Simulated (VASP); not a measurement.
**VASP 6.6.1, PBE single-point calculation, MgSe (strained zincblende)**

INCAR

```
PREC = Accurate
ISMEAR = -1
NBANDS = 11
NELM = 120
IBRION = -1
EDIFF = 1E-7
GGA = PE
ENCUT = 520
LREAL = .FALSE.
LASPH = .TRUE.
NSW = 0
LWAVE = .FALSE.
SIGMA = 0.02
ISIF = 2
LCHARG = .FALSE.
```

KPOINTS

```
KPOINTS created by Atomic Simulation Environment
0
Gamma
8 8 8
0 0 0
```

KPOINTS_OPT

```
special points
6
Reciprocal
0.0000000000 0.0000000000 0.0000000000 1
-0.5000000000 -0.5000000000 0.0000000000 1
-0.3750000000 -0.3750000000 0.2500000000 1
-0.3750000000 0.0000000000 0.3750000000 1
0.0000000000 0.0000000000 0.5000000000 1
-0.5000000000 -0.2500000000 0.2500000000 1
```

POSCAR

```
Mg Se
 1.0000000000000000
     0.0000000000000000    3.0627477308000000    3.0627477308000000
     3.0627477308000000    0.0000000000000000    3.0627477308000000
     3.0627477308000000    3.0627477308000000    0.0000000000000000
 Mg  Se
   1   1
Cartesian
  0.0000000000000000  0.0000000000000000  0.0000000000000000
  1.5313738654000000  1.5313738654000000  1.5313738654000000
```

VASP ran with the recommended PBE PAW datasets (8 valence electrons in the cell).

Command

```
mpirun -np 1 vasp_std
```

From OUTCAR

```
k-points           NKPTS =     29   k-points in BZ     NKDIM =     29   number of bands    NBANDS=     11

   NELECT =       8.0000    total number of electrons

   dimension x,y,z NGX =    32 NGY =   32 NGZ =   32
   dimension x,y,z NGXF=    64 NGYF=   64 NGZF=   64

  energy-cutoff  :      520.00
  volume of cell :       57.46
      direct lattice vectors                 reciprocal lattice vectors
     0.000000000  3.062747731  3.062747731    -0.163252100  0.163252100  0.163252100
     3.062747731  0.000000000  3.062747731     0.163252100 -0.163252100  0.163252100
     3.062747731  3.062747731  0.000000000     0.163252100  0.163252100 -0.163252100

 k-points in reciprocal lattice and weights: KPOINTS created by Atomic Simulation Env
   0.00000000  0.00000000  0.00000000       0.002
   0.12500000  0.00000000  0.00000000       0.016
   0.25000000  0.00000000  0.00000000       0.016
   0.37500000  0.00000000  0.00000000       0.016
   0.50000000  0.00000000  0.00000000       0.008
   0.12500000  0.12500000  0.00000000       0.012
   0.25000000  0.12500000  0.00000000       0.047
   0.37500000  0.12500000  0.00000000       0.047
   ...

 E-fermi :   0.5770

 k-point     1 :       0.0000    0.0000    0.0000
  band No.  band energies     occupation
      1     -11.1662      2.00000
      2       0.1755      2.00000
      3       0.1755      2.00000
      4       0.1755      2.00000
      5       2.4445      0.00000
      6       7.0621      0.00000
      7       7.0621      0.00000
      8       7.0621      0.00000
      9      10.2407      0.00000
     10      10.2407      0.00000
     11      11.2398      0.00000

 k-point     2 :       0.1250    0.0000    0.0000
  band No.  band energies     occupation
      1     -11.1066      2.00000
      2      -0.5456      2.00000
      3       0.1211      2.00000
      4       0.1211      2.00000
      5       3.1575      0.00000
      6       6.8720      0.00000
      7       7.2212      0.00000
      8       7.2212      0.00000
      9       9.7391      0.00000
     10       9.7391      0.00000
     11      11.4756      0.00000

 k-point     3 :       0.2500    0.0000    0.0000
  band No.  band energies     occupation
      1     -10.9549      2.00000
      2      -1.6342      2.00000
      3      -0.0014      2.00000
      4      -0.0014      2.00000
      5       3.9739      0.00000
      6       6.9829      0.00000
      7       7.3299      0.00000
      8       7.3299      0.00000
      9       9.6883      0.00000
     10       9.6883      0.00000
     11      10.7248      0.00000

 k-point     4 :       0.3750    0.0000    0.0000
  band No.  band energies     occupation
      1     -10.7906      2.00000
      2      -2.4366      2.00000
      3      -0.1134      2.00000
      4      -0.1134      2.00000
      5       4.1339      0.00000
      6       7.1021      0.00000
      7       7.1021      0.00000
      8       7.6875      0.00000
      9      10.6191      0.00000
     10      10.8056      0.00000
     11      10.8056      0.00000

 k-point     5 :       0.5000    0.0000    0.0000
  band No.  band energies     occupation
      1     -10.7183      2.00000
      2      -2.7305      2.00000
      3      -0.1571      2.00000
      4      -0.1571      2.00000
      5       4.1068      0.00000
      6       6.9727      0.00000
      7       6.9727      0.00000
      8       7.9952      0.00000
      9      11.1578      0.00000
     10      12.5534      0.00000
     11      12.5534      0.00000

 k-point     6 :       0.1250    0.1250    0.0000
  band No.  band energies     occupation
      1     -11.0867      2.00000
      2      -0.5681      2.00000
      3      -0.0005      2.00000
      4      -0.0005      2.00000
      5       3.4101      0.00000
      6       6.4900      0.00000
      7       7.4631      0.00000
      8       7.4631      0.00000
      9       8.7993      0.00000
     10      10.4776      0.00000
     11      12.1805      0.00000

 k-point     7 :       0.2500    0.1250    0.0000
  band No.  band energies     occupation
      1     -10.9656      2.00000
      2      -1.3796      2.00000
      3      -0.1627      2.00000
      4      -0.1361      2.00000
      5       4.2243      0.00000
      6       6.2292      0.00000
      7       7.4334      0.00000
      8       7.7789      0.00000
      9       8.6913      0.00000
     10      10.5445      0.00000
     11      11.9071      0.00000

 k-point     8 :       0.3750    0.1250    0.0000
  band No.  band energies     occupation
      1     -10.8040      2.00000
      2      -2.1794      2.00000
      3      -0.3418      2.00000
      4      -0.2696      2.00000
      5       4.5969      0.00000
      6       6.4525      0.00000
      7       7.2960      0.00000
      8       7.6494      0.00000
      9       9.7855      0.00000
     10      11.4045      0.00000
     11      11.4816      0.00000

 k-point     9 :       0.5000    0.1250    0.0000
  band No.  band energies     occupation
      1     -10.6983      2.00000
      2      -2.6009      2.00000
      3      -0.5311      2.00000
      4      -0.2701      2.00000
      5       4.6235      0.00000
      6       6.3534      0.00000
      7       7.3791      0.00000
      8       8.1276      0.00000
      9      10.6408      0.00000
     10      12.0089      0.00000
     11      12.3783      0.00000

 k-point    10 :      -0.3750    0.1250    0.0000
  band No.  band energies     occupation
      1     -10.7224      2.00000
      2      -2.5069      2.00000
      3      -0.5998      2.00000
      4      -0.1662      2.00000
      5       4.6722      0.00000
      6       6.4629      0.00000
      7       7.3085      0.00000
      8       7.9771      0.00000
      9      10.4490      0.00000
     10      11.2530      0.00000
     11      12.1691      0.00000

 k-point    11 :      -0.2500    0.1250    0.0000
  band No.  band energies     occupation
      1     -10.8586      2.00000
      2      -1.9407      2.00000
      3      -0.4960      2.00000
      4      -0.0077      2.00000
      5       4.6013      0.00000
      6       6.6781      0.00000
      7       7.2320      0.00000
      8       7.4473      0.00000
      9       9.1122      0.00000
     10      10.9244      0.00000
     11      11.7794      0.00000

 k-point    12 :      -0.1250    0.1250    0.0000
  band No.  band energies     occupation
      1     -11.0160      2.00000
      2      -1.1430      2.00000
      3      -0.2068      2.00000
      4       0.1168      2.00000
      5       3.9110      0.00000
      6       6.5987      0.00000
      7       7.3681      0.00000
      8       7.4422      0.00000
      9       8.9282      0.00000
     10      10.0016      0.00000
     11      12.2781      0.00000

 k-point    13 :       0.2500    0.2500    0.0000
  band No.  band energies     occupation
      1     -10.8852      2.00000
      2      -1.5786      2.00000
      3      -0.3740      2.00000
      4      -0.3740      2.00000
      5       4.5262      0.00000
      6       5.5789      0.00000
      7       7.7127      0.00000
      8       8.4939      0.00000
      9       8.4939      0.00000
     10      11.1854      0.00000
     11      13.9135      0.00000

 k-point    14 :       0.3750    0.2500    0.0000
  band No.  band energies     occupation
      1     -10.7544      2.00000
      2      -2.0531      2.00000
      3      -0.6561      2.00000
      4      -0.5128      2.00000
      5       4.6178      0.00000
      6       5.6145      0.00000
      7       7.5157      0.00000
      8       8.7530      0.00000
      9       9.6917      0.00000
     10      11.9578      0.00000
     11      13.1944      0.00000

 k-point    15 :       0.5000    0.2500    0.0000
  band No.  band energies     occupation
      1     -10.6483      2.00000
      2      -2.3465      2.00000
      3      -1.0767      2.00000
      4      -0.5162      2.00000
      5       4.7212      0.00000
      6       6.2225      0.00000
      7       7.5843      0.00000
      8       8.4733      0.00000
      9      10.3545      0.00000
     10      12.4134      0.00000
     11      13.1489      0.00000

 k-point    16 :      -0.3750    0.2500    0.0000
  band No.  band energies     occupation
      1     -10.6363      2.00000
      2      -2.3289      2.00000
      3      -1.3420      2.00000
      4      -0.3839      2.00000
      5       5.0309      0.00000
      6       6.4200      0.00000
      7       7.9834      0.00000
      8       8.1738      0.00000
      9       9.9716      0.00000
     10      10.4798      0.00000
     11      13.3636      0.00000

 ...

  Total       -0.9324476     -0.9324476     -0.9324476     -0.0000000      0.0000000     -0.0000000
  in kB      -25.9998811    -25.9998811    -25.9998811     -0.0000000      0.0000000     -0.0000000
  external PRESSURE =     -25.9998811 kB  Pullay stress =       0.0000000 kB

 POSITION                                       TOTAL-FORCE (eV/Angst)
 -----------------------------------------------------------------------------------
      0.00000      0.00000      0.00000         0.000000      0.000000      0.000000
      1.53137      1.53137      1.53137        -0.000000     -0.000000     -0.000000
 -----------------------------------------------------------------------------------
    total drift:                                0.000000      0.000000      0.000000

  FREE ENERGIE OF THE ION-ELECTRON SYSTEM (eV)
  ---------------------------------------------------
  free  energy   TOTEN  =        -7.4885604100 eV

  energy  without entropy=       -7.4885604100  energy(sigma->0) =       -7.48856041
```

```
gap between bands v and c : 2.27 eV
least direct gap          : 2.27 eV
pressure                  : -2.6 GPa
```

Band v is the last that the valence electrons fill when counted band by band, and c is the next.

The run took about 14 s on one core of a shared host (Intel Xeon Platinum 8488C) and held 0.18 GiB at most.
